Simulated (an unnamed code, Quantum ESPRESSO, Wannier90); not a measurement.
# armchair graphene ribbon, 8 dimer lines: Wannier functions and conductance, part 3 of 6

How many channels does the wire offer, and does a small Wannier basis get them right? The wire: armchair graphene ribbon, 8 dimer lines.

Quantum ESPRESSO 7.5 and Wannier90 3.1.0; plane-wave DFT, PBE, GBRV ultrasoft pseudopotentials; cross-check by the unnamed code with PAW datasets.

So far. Step 2 (Self-consistent run): The run needed 17 iterations to bring the estimated error under 1e-07 Ry; the largest force on any atom, held or free, is 2.25 eV/Å.

### 4. Neighbour list from wannier90 -pp

Level of this step: maximally localised Wannier functions and ballistic conductance; plane-wave DFT, PBE, GBRV ultrasoft pseudopotentials (Wannier90).

The .win file sets projections and windows: states in the frozen window are kept exactly, the outer window gives room to disentangle.

wan.win reads:

```
num_wann = 16
num_bands = 56
num_iter = 200
num_print_cycles = 20
conv_tol = 1e-8
conv_window = 5
guiding_centres = true
dis_num_iter = 1500
dis_conv_tol = 1e-8
dis_win_min = -10.6886
dis_win_max = 10.3114
dis_froz_max = -0.8886
dis_froz_min = -3.6886
search_shells = 120
fermi_energy = -1.6886

transport = true
transport_mode = bulk
one_dim_axis = z
dist_cutoff = 16.94
dist_cutoff_mode = one_dim
tran_win_min = -4.0
tran_win_max = 2.0
tran_energy_step = 0.02

bands_plot = true
bands_num_points = 96
begin kpoint_path
G 0.0 0.0 0.0 Z 0.0 0.0 0.5
end kpoint_path

begin projections
C:py
end projections

begin unit_cell_cart
ang
  18.4962278939 0.0000000000 0.0000000000
  0.0000000000 9.0000000000 0.0000000000
  0.0000000000 0.0000000000 4.2600000000
end unit_cell_cart

begin atoms_frac
  C  -0.2327040020 0.0000000000 0.0000000000
  C  -0.0997302870 0.0000000000 0.0000000000
  C  0.0332434290 0.0000000000 0.0000000000
  C  0.1662171440 0.0000000000 0.0000000000
  H  0.2837396890 0.0000000000 0.0387323944
  H  -0.2837396890 0.0000000000 0.1279342723
  C  -0.1662171440 0.0000000000 0.1666666667
  C  -0.0332434290 0.0000000000 0.1666666667
  C  0.0997302870 0.0000000000 0.1666666667
  C  0.2327040020 0.0000000000 0.1666666667
  C  -0.1662171440 0.0000000000 0.5000000000
  C  -0.0332434290 0.0000000000 0.5000000000
  C  0.0997302870 0.0000000000 0.5000000000
  C  0.2327040020 0.0000000000 0.5000000000
  H  -0.2837396890 0.0000000000 0.5387323944
  H  0.2837396890 0.0000000000 0.6279342723
  C  -0.2327040020 0.0000000000 0.6666666667
  C  -0.0997302870 0.0000000000 0.6666666667
  C  0.0332434290 0.0000000000 0.6666666667
  C  0.1662171440 0.0000000000 0.6666666667
end atoms_frac

mp_grid = 1 1 8
begin kpoints
  0.0 0.0 0.0000000000
  0.0 0.0 0.1250000000
  0.0 0.0 0.2500000000
  0.0 0.0 0.3750000000
  0.0 0.0 0.5000000000
  0.0 0.0 0.6250000000
  0.0 0.0 0.7500000000
  0.0 0.0 0.8750000000
end kpoints
```

Run with:

```sh
OMP_NUM_THREADS=1 wannier90.x -pp wan > wan.pp.log
```

Output:

```text
+---------------------------------------------------+
             |                                                   |
             |                   WANNIER90                       |
             |                                                   |
             +---------------------------------------------------+
             |                                                   |
             |        Welcome to the Maximally-Localized         |
             |        Generalized Wannier Functions code         |
             |                             |
             |                                                   |
             |                                                   |
             |  Wannier90 Developer Group:                       |
             |    Giovanni Pizzi    (EPFL)                       |
             |    Valerio Vitale    (Cambridge)                  |
             |    David Vanderbilt  (Rutgers University)         |
             |    Nicola Marzari    (EPFL)                       |
             |    Ivo Souza         (Universidad del Pais Vasco) |
             |    Arash A. Mostofi  (Imperial College London)    |
             |    Jonathan R. Yates (University of Oxford)       |
             |                                                   |
             |  For the full list of Wannier90 3.x authors,      |
             |  please check the code documentation and the      |
             |  README on the GitHub page of the code            |
             |                                                   |
             |                                                   |
             |  Please cite                                      |
             |                                                   |
             |  [ref] "Wannier90 as a community code:            |
             |        new features and applications",            |
             |        G. Pizzi et al., J. Phys. Cond. Matt. 32,  |
             |        165902 (2020).                             |
             |            |
             |                                                   |
             |  in any publications arising from the use of      |
             |  this code. For the method please cite            |
             |                                                   |
             |  [ref] "Maximally Localized Generalised Wannier   |
             |         Functions for Composite Energy Bands"     |
             |         N. Marzari and D. Vanderbilt              |
             |         Phys. Rev. B 56 12847 (1997)              |
             |                                                   |
             |  [ref] "Maximally Localized Wannier Functions     |
             |         for Entangled Energy Bands"               |
             |         I. Souza, N. Marzari and D. Vanderbilt    |
             |         Phys. Rev. B 65 035109 (2001)             |
             |                                                   |
             |                                                   |
             | Copyright (c) 1996-2020                           |
             |        The Wannier90 Developer Group and          |
             |        individual contributors                    |
             |                                                   |
             |      Release: 3.1.0        5th March    2020      |
             |                                                   |
             | This program is free software; you can            |
             | redistribute it and/or modify it under the terms  |
             | of the GNU General Public License as published by |
             | the Free Software Foundation; either version 2 of |
             | the License, or (at your option) any later version|
             |                                                   |
             | This program is distributed in the hope that it   |
             | will be useful, but WITHOUT ANY WARRANTY; without |
             | even the implied warranty of MERCHANTABILITY or   |
             | FITNESS FOR A PARTICULAR PURPOSE. See the GNU     |
             | General Public License for more details.          |
             |                                                   |
             | You should have received a copy of the GNU General|
             | Public License along with this program; if not,   |
             | write to the Free Software Foundation, Inc.,      |
             | 675 Mass Ave, Cambridge, MA 02139, USA.           |
             |                                                   |
             +---------------------------------------------------+
[date or host left out]
             +---------------------------------------------------+

 ******************************************************************************
 * -> Using CODATA 2006 constant values                                       *
 *    (                      *
 * -> Using Bohr value from CODATA                                            *
 ******************************************************************************

 Running in serial (with parallel executable)

                                    ------
                                    SYSTEM
                                    ------

                              Lattice Vectors (Ang)
                    a_1    18.496228   0.000000   0.000000
                    a_2     0.000000   9.000000   0.000000
                    a_3     0.000000   0.000000   4.260000

                   Unit Cell Volume:     709.14538  (Ang^3)

                        Reciprocal-Space Vectors (Ang^-1)
                    b_1     0.339701   0.000000   0.000000
                    b_2     0.000000   0.698132   0.000000
                    b_3     0.000000   0.000000   1.474926

 *----------------------------------------------------------------------------*
 |   Site       Fractional Coordinate          Cartesian Coordinate (Ang)     |
 +----------------------------------------------------------------------------+
 | C    1  -0.23270   0.00000   0.00000   |   -4.30415   0.00000   0.00000    |
 | C    2  -0.09973   0.00000   0.00000   |   -1.84463   0.00000   0.00000    |
 | C    3   0.03324   0.00000   0.00000   |    0.61488   0.00000   0.00000    |
 | C    4   0.16622   0.00000   0.00000   |    3.07439   0.00000   0.00000    |
 | C    5  -0.16622   0.00000   0.16667   |   -3.07439   0.00000   0.71000    |
 | C    6  -0.03324   0.00000   0.16667   |   -0.61488   0.00000   0.71000    |
 | C    7   0.09973   0.00000   0.16667   |    1.84463   0.00000   0.71000    |
[...]
|  Iterations between using guiding centres  :                 1             |
 *----------------------------------------------------------------------------*
 *------------------------------- DISENTANGLE --------------------------------*
 |  Using band disentanglement                :                 T             |
 |  Total number of iterations                :              1500             |
 |  Mixing ratio                              :             0.500             |
 |  Convergence tolerence                     :         1.000E-08             |
 |  Convergence window                        :                 3             |
 *----------------------------------------------------------------------------*
 *-------------------------------- PLOTTING ----------------------------------*
 |  Plotting interpolated bandstructure       :                 T             |
 |   Number of K-path sections                :                 1             |
 |   Divisions along first K-path section     :                96             |
 |   Output format                            :           gnuplot             |
 |   Output mode                              :               s-k             |
 *----------------------------------------------------------------------------*
 |   K-space path sections:                                                   |
 |    From: G       0.000  0.000  0.000     To: Z       0.000  0.000  0.500   |
 *----------------------------------------------------------------------------*
 *------------------------------- TRANSPORT ----------------------------------*
 |  Transport mode                            :              bulk             |
 |   Hamiltonian from external files          :                 F             |
 |   System extended in                       :                 z             |
 |   Centre of the unit cell to which WF are translated (fract. coords):      |
 |                                       0.000000,    0.000000,    0.000000   |
 |  Fermi energy (eV)                         :            -1.689             |
 *----------------------------------------------------------------------------*

 *---------------------------------- K-MESH ----------------------------------*
 +----------------------------------------------------------------------------+
 |                    Distance to Nearest-Neighbour Shells                    |
 |                    ------------------------------------                    |
 |          Shell             Distance (Ang^-1)          Multiplicity         |
 |          -----             -----------------          ------------         |
 |             1                   0.184366                      2            |
 |             2                   0.339701                      2            |
 |             3                   0.368732                      2            |
 |             4                   0.386507                      4            |
 |             5                   0.501358                      4            |
 |             6                   0.553097                      2            |
 |             7                   0.649087                      4            |
 |             8                   0.679402                      2            |
 |             9                   0.698132                      2            |
 |            10                   0.703973                      4            |
 |            11                   0.722066                      4            |
 |            12                   0.737463                      2            |
 |            13                   0.773013                      4            |
 |            14                   0.776392                      4            |
 |            15                   0.789526                      4            |
 |            16                   0.797982                      8            |
[...]
|           113                   1.805798                      8            |
 |           114                   1.813454                      8            |
 |           115                   1.814949                      8            |
 |           116                   1.831948                      8            |
 |           117                   1.836384                      4            |
 |           118                   1.843658                      2            |
 |           119                   1.845615                      8            |
 |           120                   1.851694                      4            |
 +----------------------------------------------------------------------------+
 | The b-vectors are chosen automatically                                     |
 | SVD found small singular value, Rejecting this shell and trying the next   |
 | SVD found small singular value, Rejecting this shell and trying the next   |
 | SVD found small singular value, Rejecting this shell and trying the next   |
 | The following shells are used:   1,  2,  9                                 |
 +----------------------------------------------------------------------------+
 |                        Shell   # Nearest-Neighbours                        |
 |                        -----   --------------------                        |
 |                          1               2                                 |
 |                          2               2                                 |
 |                          9               2                                 |
 +----------------------------------------------------------------------------+
 | Completeness relation is fully satisfied [Eq. (B1), PRB 56, 12847 (1997)]  |
 +----------------------------------------------------------------------------+
 |                  b_k Vectors (Ang^-1) and Weights (Ang^2)                  |
 |                  ----------------------------------------                  |
 |            No.         b_k(x)      b_k(y)      b_k(z)        w_b           |
 |            ---        --------------------------------     --------        |
 |             1         0.000000    0.000000    0.184366    14.709890        |
 |             2         0.000000    0.000000   -0.184366    14.709890        |
 |             3         0.339701    0.000000    0.000000     4.332879        |
 |             4        -0.339701    0.000000    0.000000     4.332879        |
 |             5         0.000000    0.698132    0.000000     1.025877        |
 |             6         0.000000   -0.698132    0.000000     1.025877        |
 +----------------------------------------------------------------------------+
 |                           b_k Directions (Ang^-1)                          |
 |                           -----------------------                          |
 |            No.           x           y           z                         |
 |            ---        --------------------------------                     |
 |             1         0.000000    0.000000    0.184366                     |
 |             2         0.339701    0.000000    0.000000                     |
 |             3         0.000000    0.698132    0.000000                     |
 +----------------------------------------------------------------------------+

 *============================================================================*

 Starting a new Wannier90 calculation ...

 Exiting... wan.nnkp written.
```

### 5. Overlaps and projections

pw2wannier90.x computes the overlaps between neighbouring k-points and the projections.

wan.p2w.in reads:

```
&inputpp
  prefix = 'nscf'
  outdir = './out'
  seedname = 'wan'
  write_mmn = .true.
  write_amn = .true.
  write_unk = .false.
/
```

Run with:

```sh
OMP_NUM_THREADS=1 mpirun -n 4 pw2wannier90.x -in wan.p2w.in > wan.p2w.out
```

Output:

```text
[banner, memory and clock lines left out]
Program PW2WANNIER v.7.5 starts

          URL

     Reading nscf_save data

     ./out/nscf.save/

     IMPORTANT: XC functional enforced from input :
     Exchange-correlation= PBE
                           (   1   4   3   4   0   0   0)
     Any further DFT definition will be discarded
     Please, verify this is what you really want

     negative rho (up, down):  1.051E-03 0.000E+00
     Reading collected, re-writing distributed wavefunctions

      Spin CASE ( default = unpolarized )

  Wannier mode is: standalone

  -----------------
  *** Reading nnkp
  -----------------

  Checking info from wannier.nnkp file

  - Real lattice is ok
  - Reciprocal lattice is ok
  - K-points are ok
  - Number of wannier functions is ok ( 16)
  - All guiding functions are given

  Projections:
   -0.232700    0.000000    0.000000  1  3  1    1.000000
   -0.099730    0.000000    0.000000  1  3  1    1.000000
    0.033240    0.000000    0.000000  1  3  1    1.000000
    0.166220    0.000000    0.000000  1  3  1    1.000000
   -0.166220    0.000000    0.038387  1  3  1    1.000000
   -0.033240    0.000000    0.038387  1  3  1    1.000000
    0.099730    0.000000    0.038387  1  3  1    1.000000
    0.232700    0.000000    0.038387  1  3  1    1.000000
   -0.166220    0.000000    0.115159  1  3  1    1.000000
   -0.033240    0.000000    0.115159  1  3  1    1.000000
    0.099730    0.000000    0.115159  1  3  1    1.000000
    0.232700    0.000000    0.115159  1  3  1    1.000000
   -0.232700    0.000000    0.153546  1  3  1    1.000000
   -0.099730    0.000000    0.153546  1  3  1    1.000000
    0.033240    0.000000    0.153546  1  3  1    1.000000
    0.166220    0.000000    0.153546  1  3  1    1.000000

  Reading data about k-point neighbours

  All neighbours are found

  Opening pp-files

  *** Compute  A projections

  Number of local k points =        8
       1       2       3       4       5       6       7       8
  AMN calculated

  ---------------
  *** Compute  M
  ---------------

  Number of local k points =        8
       1       2       3       4       5       6       7       8
  MMN calculated

  *** Orbital terms are not computed

  *** SHC terms are not computed

  ----------------
  *** Write bands
  ----------------

  *** Plot info is not printed

  *** Parity info is not printed

  ------------
  *** Stop pp
  ------------

     Internal routines:
```

Hardware: 4 MPI ranks.

[end of part 3 of 6]

[Logs are printed without paths, hosts, clocks, repeated set-up lines and the standing remarks that a program may print on its own settings, such as how far it seeks lower states.]

[Hosts, paths, dates, database ids (printed as entryN), source tags and the programs' standing remarks are cut or masked in the printed files.]

[Maps of the electrostatic potential energy from the unnamed code leave out the sawtooth potential of an applied field or a dipole correction, so their vacuum need not be flat; planar profiles and work functions include it.]
